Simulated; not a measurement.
## From formation energies to a reaction energy: In3GaAs4

Computed with DFT PBE, scalar-relativistic, plane waves, PAW. All cells share a 420 eV cutoff and Γ-centred k meshes spaced at most about 0.3 Å⁻¹ (about 0.25 or finer for metals, 2π included). No spin polarisation.

Formation energies are uncorrected and refer to the elements' standard structures at the same level.

These are static total energies at zero pressure. The reference form of As is held partly by dispersion forces, which this level lacks.

A trial structure of In3GaAs4 (reached from: In and Ga ordered on wurtzite sites; relaxed: space group P3m1 (No. 156), a = 4.288 Å, c = 14.136 Å) has a formation energy of -0.240 eV/atom. At its composition the lowest mixture among the elements and 9 reference phases computed alike (others may be missing) consists of these:

```
       phase  source  ΔE_f (eV/atom)
GaAs (F-43m)     COD          -0.352
InAs (F-43m)     COD          -0.244
```

Question: Write the balanced decomposition and find its energy per atom, per formula unit and per mole of formula units.

Answer: Balancing In, Ga and As gives In3GaAs4 → GaAs + 3 InAs. The left side holds 8 atoms, and the products take 2/8 (GaAs) and 6/8 (InAs) of them. The mixture therefore lies at 2/8 × (-0.352) + 6/8 × (-0.244) = -0.271 eV/atom. The reaction energy is -0.271 − (-0.240) = -0.031 eV/atom. Times 8 atoms that is -0.248 eV per In3GaAs4, and times 96.485 it is -24 kJ per mole of In3GaAs4. Decomposition is downhill, so the trial structure is unstable against this mixture.
